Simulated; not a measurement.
Energy ranking of Ta₂Ge₅Mo structures

These are results of an electronic-structure code, DFT PBE, scalar-relativistic, plane waves, PAW, not measurements. All cells share a 420 eV cutoff and Γ-centred k meshes spaced at most about 0.3 Å⁻¹ (about 0.25 or finer for metals, 2π included). Spin is collinear in cells that carry moments; the others ran without spin or lost their moments.

Formation energies are uncorrected and refer to the elements' standard structures at the same level.

These are static total energies at zero pressure. Larger cells and other orderings weren't all tried, so the list isn't exhaustive. The k mesh leaves some 4 meV/atom of noise in the energy of each metallic cell. Spin–orbit coupling, which can matter for Ta, is left out. Another magnetic order may lie lower.

Invented guesses were relaxed alike, and ends that match in structure, energy and magnetic state were merged. ΔE counts from the first row. Coordination counts Ge atoms around Mo and Ta (those within 1.25 times the shortest such distance or 1.15 times the sum of covalent radii, 1.27 where that leaves under three; a plus sign parts nearer from farther groups; a slash parts the counts of unlike sites). The ends were matched against large subsets of the Crystallography Open Database and the Materials Project, so a missing match doesn't prove that a structure is unreported.

```
#            reached from  type and space group  atoms  Å³/atom    coordination  ΔE (meV/atom)  gap on mesh (eV)           moments  in databases
1             random cell         Fmmm (No. 69)      8     18.6      Ta 9, Mo 6              0              0.00  parallel, 0.8 μB      no match
2             random cell         Fmmm (No. 69)      8     18.4      Ta 9, Mo 6             10              0.00              none      no match
3             random cell      P4/mmm (No. 123)      8     17.7      Ta 8, Mo 8             86              0.00              none      no match
4  Al5CuMo2 type (P4/mmm)      P4/mmm (No. 123)      8     17.2  Ta 8/4+8, Mo 8            164              0.00              none      no match
```

The lowest: Space group Fmmm (No. 69), orthorhombic, a = 4.888 Å, b = 8.621 Å, c = 14.089 Å. Ta is surrounded by 1 Ge at 2.54 Å, 8 Ge at 2.73–2.88 Å, 2 Ta at 3.14 Å and 2 Mo at 3.53 Å; Ge on a site of symmetry m has 1 Mo at 2.66 Å, 4 Ta at 2.73–2.88 Å and 4 Ge at 2.80–2.96 Å; Ge on a site of symmetry mmm has 2 Mo at 2.44 Å and 2 Ta at 2.54 Å; Mo is surrounded by 2 Ge at 2.44 Å, 4 Ge at 2.66 Å and 4 Ta at 3.53 Å. Its energy over the elements is +0.16 eV/atom. A positive value: parting into the elements would lower its energy. An observed structure of this formula, if there is one, may be missing.

```
Ta Ge Mo
1.0
     0.00000    4.31074    7.04438
     2.44422    0.00000    7.04438
     2.44422    4.31074    0.00000
Ta Ge Mo
2 5 1
Direct
  0.81970 0.81970 0.18030
  0.18030 0.18030 0.81970
  0.17181 0.51457 0.48543
  0.48543 0.82819 0.17181
  0.82819 0.48543 0.51457
  0.51457 0.17181 0.82819
  0.00000 0.00000 0.00000
  0.50000 0.50000 0.50000
```

The second: Space group Fmmm (No. 69), orthorhombic, a = 4.886 Å, b = 8.834 Å, c = 13.656 Å. Ta has 1 Ge at 2.54 Å, 8 Ge at 2.73–2.95 Å, 2 Ta at 3.01 Å and 2 Mo at 3.52 Å; Ge on a site of symmetry m has 1 Mo at 2.61 Å, 4 Ta at 2.73–2.95 Å, 2 Ge at 2.74 Å, 1 Ge at 2.96 Å and 1 Ge at 3.17 Å; around Ge on a site of symmetry mmm lie 2 Mo at 2.44 Å and 2 Ta at 2.54 Å; around Mo lie 2 Ge at 2.44 Å, 4 Ge at 2.61 Å and 4 Ta at 3.52 Å. Counting Ge atoms around Mo and Ta, the first and the second both have Ta 9, Mo 6. The first is the arrangement of the second with parallel moments up to 0.8 μB. Cells relaxed within their symmetry can be saddle points. Some candidate types were left out of the draw beforehand, so a known form may be missing.
